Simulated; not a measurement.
Input and command of a calculation (plane waves; scalar-relativistic PAW potentials unless the input names others):

```yaml
crystal:
  lattice:
    - [6.6861938335, 0.0, 0.0]
    - [0.0, 3.7628106712, 0.0]
    - [0.0, 0.0, 6.30771828]
  atoms:
    - { symbol: Li, position: [0.9732036891, 0.25, 0.8067776794] }
    - { symbol: Li, position: [0.0267963109, 0.75, 0.1932223206] }
    - { symbol: Li, position: [0.4732036891, 0.25, 0.6932223206] }
    - { symbol: Li, position: [0.5267963109, 0.75, 0.3067776794] }
    - { symbol: H, position: [0.8194599149, 0.25, 0.3443232373] }
    - { symbol: H, position: [0.1805400851, 0.75, 0.6556767627] }
    - { symbol: H, position: [0.3194599149, 0.25, 0.1556767627] }
    - { symbol: H, position: [0.6805400851, 0.75, 0.8443232373] }
    - { symbol: S, position: [0.2564951152, 0.25, 0.3618334565] }
    - { symbol: S, position: [0.7435048848, 0.75, 0.6381665435] }
    - { symbol: S, position: [0.7564951152, 0.25, 0.1381665435] }
    - { symbol: S, position: [0.2435048848, 0.75, 0.8618334565] }
basis:
  ecutwfc: 420
kpoints:
  mp_grid: { grid: [4, 6, 4] }
hamiltonian:
  xc: pbesol
scf:
  occupations: { method: gaussian, width: 0.02 }
  max_iter: 100
output:
  forces: true
  eigenvalues: true
  stress: true
relax:
  adjacent_minimum: "off"
  f_tol: 0.01
  max_steps: 80
  cell: { stress_tol: 0.05 }
  max_displacement: 5.0
```

```bash
dft run input.yaml --threads 1 --pin off --max-ram 2560MiB --backend cpu --events-out ev --progress --plain --runs-dir out
```

Abridged log:
```
The last accepted step is kept in <dir> (removed where the run ends without a failure and the disk answers)
Pseudopotentials: kind: paw
Pseudopotential: Li, paw, valence charge 3, recommended cutoff 420 eV (normal)
Pseudopotential: H, paw, valence charge 1, recommended cutoff 420 eV (normal)
Pseudopotential: S, paw, valence charge 6, recommended cutoff 420 eV (normal)
Functional definition: PBEsol
Crystal: 12 atoms, lattice volume = 158.695 Å³
Basis set: ecut = 420 eV, 3127 PW (Γ), exchange–correlation on 90×54×90 points (8 copies of the dense FFT grid, shifted against one another)
Bands: 32, of which v1, the nominal top of the filled ones, is band 20 counted from 1 (19 counted from 0)
Symmetry: 8 space group operations
Space group: Pnma (ITA 62), of the structure as read, at distance tolerance 5.4e-5 Å
k-points: 36 of 96
Initial density: superposition of atomic densities (neutral atoms: chi_scale 0, normalization atom), corrected by the library's trained network
Initial wavefunctions: pseudopotential atomic-orbital guess
Functional: x = pbesol(κ = 0.804, μ = 0.12345679), c = pbesol(β = 0.046)
SCF iter   1: F=—  HF=-4422.613257 eV  |F-HF|=—  |Δ(HF+E_count)|=         —  Δρ=5.41e-3  dr2=4.36e-2  ethr=1.77e-3  ⟨swp⟩=7.3  Hψ=6174  notcnv=0  defer=16
SCF iter   2: F=—  HF=-4422.601495 eV  |F-HF|=—  |Δ(HF+E_count)|=   1.18e-2  Δρ=2.60e-3  dr2=1.03e-2  ethr=1.09e-4  ⟨swp⟩=1.9  Hψ=1591  notcnv=0  defer=176
SCF iter   3: F=—  HF=-4422.599859 eV  |F-HF|=—  |Δ(HF+E_count)|=   1.64e-3  Δρ=3.37e-4  dr2=2.00e-4  ethr=2.57e-5  ⟨swp⟩=2.2  Hψ=1664  notcnv=0  defer=211
SCF iter   4: F=—  HF=-4422.599985 eV  |F-HF|=—  |Δ(HF+E_count)|=   1.26e-4  Δρ=9.86e-5  dr2=1.60e-5  ethr=4.99e-7  ⟨swp⟩=2.2  Hψ=1485  notcnv=0  defer=211
SCF iter   5: F=—  HF=-4422.599992 eV  |F-HF|=—  |Δ(HF+E_count)|=   6.71e-6  Δρ=2.27e-5  dr2=8.76e-7  ethr=4.00e-8  ⟨swp⟩=2.0  Hψ=1365  notcnv=0  defer=211
SCF iter   6: F=-4422.599992 eV  HF=-4422.599992 eV  |F-HF|=2.91e-8  |Δ(HF+E_count)|=   8.26e-7  Δρ=4.80e-6  dr2=4.59e-8  ethr=2.50e-10  ⟨swp⟩=10.3  Hψ=5787  notcnv=0
SCF 1 converged in 6 iterations: F = -4422.599992 eV  dr2 = 4.59e-8
relax step   1: F+E_penalty+E_count = -4422.59999238 eV  Δ(F+E_penalty+E_count) = +0.000e0 eV  max|allowed force component| = 6.762e-3 eV/Å  Δτ_max = 0.0000 Å  P = -0.096 GPa  Ω = 158.695 Å³  (6 SCF iters, dr2 threshold 1.00e-7 eV, accepted)
Crystal: 12 atoms, lattice volume = 158.171 Å³
Basis set: ecut = 420 eV, 3111 PW (Γ), exchange–correlation on 90×54×90 points (8 copies of the dense FFT grid, shifted against one another)
   ...
Initial wavefunctions: pseudopotential atomic-orbital guess (no wavefunctions were taken with the density)
SCF iter   1: F=—  HF=-4422.600257 eV  |F-HF|=—  |Δ(HF+E_count)|=         —  Δρ=6.80e-6  dr2=1.33e-8  ethr=1.65e-7  ⟨swp⟩=3.5  Hψ=9329  notcnv=0
SCF iter   2: F=—  HF=-4422.600257 eV  |F-HF|=—  |Δ(HF+E_count)|=   2.96e-7  Δρ=3.24e-6  dr2=2.04e-9  ethr=3.33e-11  ⟨swp⟩=3.0  Hψ=2132  notcnv=0
SCF iter   3: F=—  HF=-4422.600257 eV  |F-HF|=—  |Δ(HF+E_count)|=   8.17e-9  Δρ=1.20e-6  dr2=2.94e-10  ethr=5.11e-12  ⟨swp⟩=2.8  Hψ=1839  notcnv=0
SCF iter   4: F=-4422.600257 eV  HF=-4422.600257 eV  |F-HF|=1.82e-12  |Δ(HF+E_count)|=   1.36e-9  Δρ=8.91e-8  dr2=1.43e-11  ethr=1.00e-12  ⟨swp⟩=4.9  Hψ=3589  notcnv=0
SCF 4 converged in 4 iterations: F = -4422.600257 eV  dr2 = 1.43e-11
SCF converged after 4 iterations
Free energy (F): -4422.600257 eV
Harris-Foulkes:  -4422.600257 eV  (|F-HF|=1.82e-12)
Internal energy: -4422.600257 eV  (E = F + TS)
E sigma→0 (E₀):  -4422.600257 eV
Fermi energy:    4.428772 eV
--- Forces (eV/Å), atoms counted from 1 ---
  atom   1  Li    -0.00120194     0.00000000     0.00088278
  atom   2  Li     0.00120194     0.00000000    -0.00088278
  atom   3  Li    -0.00120194     0.00000000    -0.00088278
  atom   4  Li     0.00120194     0.00000000     0.00088278
  atom   5  H      0.00014907     0.00000000    -0.00068039
  atom   6  H     -0.00014907     0.00000000     0.00068039
  atom   7  H      0.00014907     0.00000000     0.00068039
  atom   8  H     -0.00014907     0.00000000    -0.00068039
  atom   9  S      0.00017114     0.00000000     0.00076619
  atom  10  S     -0.00017114     0.00000000    -0.00076619
  atom  11  S      0.00017114     0.00000000    -0.00076619
  atom  12  S     -0.00017114     0.00000000     0.00076619
--- Stress (GPa, compression-positive) ---
       -0.016997       0.000000       0.000000
        0.000000       0.005681       0.000000
        0.000000       0.000000      -0.008351
  P = ⅓ Tr σ = -0.0066 GPa (-0.066 kbar)
--- Relaxed structure (3 steps of the walk, 3 accepted, 1 SCFs on fresh bases) ---
  F+E_penalty+E_count = -4422.60025714 eV   max|allowed force component| = 1.202e-3 eV/Å   (the final SCF, on the basis selected at the relaxed cell)
  cell:  # Å, volume = 158.2001 Å³
    - [6.68174812, 0.0, 0.0]
    - [0.0, 3.75454640, 0.0]
    - [0.0, 0.0, 6.30607720]
  atoms:
    - { symbol: Li, position: [0.97336154, 0.24999999, 0.80681480] }
    - { symbol: Li, position: [0.02663845, 0.74999999, 0.19318519] }
    - { symbol: Li, position: [0.47336154, 0.24999999, 0.69318519] }
    - { symbol: Li, position: [0.52663845, 0.74999999, 0.30681480] }
    - { symbol: H, position: [0.81932906, 0.24999999, 0.34353353] }
    - { symbol: H, position: [0.18067093, 0.74999999, 0.65646646] }
    - { symbol: H, position: [0.31932906, 0.24999999, 0.15646646] }
    - { symbol: H, position: [0.68067093, 0.74999999, 0.84353353] }
    - { symbol: S, position: [0.25609841, 0.24999999, 0.36257949] }
    - { symbol: S, position: [0.74390158, 0.74999999, 0.63742050] }
    - { symbol: S, position: [0.75609841, 0.24999999, 0.13742050] }
    - { symbol: S, position: [0.24390158, 0.74999999, 0.86257949] }
```

One setting here is unusual or wrong in general: relaxation steps far too long (relax.max_displacement: not typed → 5.0). For this cell it did little harm to the result: the run converged in 20 SCF iterations over all its steps (reference: 20) with an energy at zero smearing within 0.01 meV/atom of the reference's, a relaxed volume of 13.18 Å³/atom, pressure -0.01 GPa, largest force 0.001 eV/Å, gap on the mesh 3.13 eV. A reference run from the same start on usual settings converged, and the end of its own relaxation has a relaxed volume of 13.18 Å³/atom, pressure -0.01 GPa, largest force 0.001 eV/Å, gap on the mesh 3.13 eV.

Time: 39 s on 1 thread of Arm Neoverse V2, on a shared host, peak memory 0.45 GiB.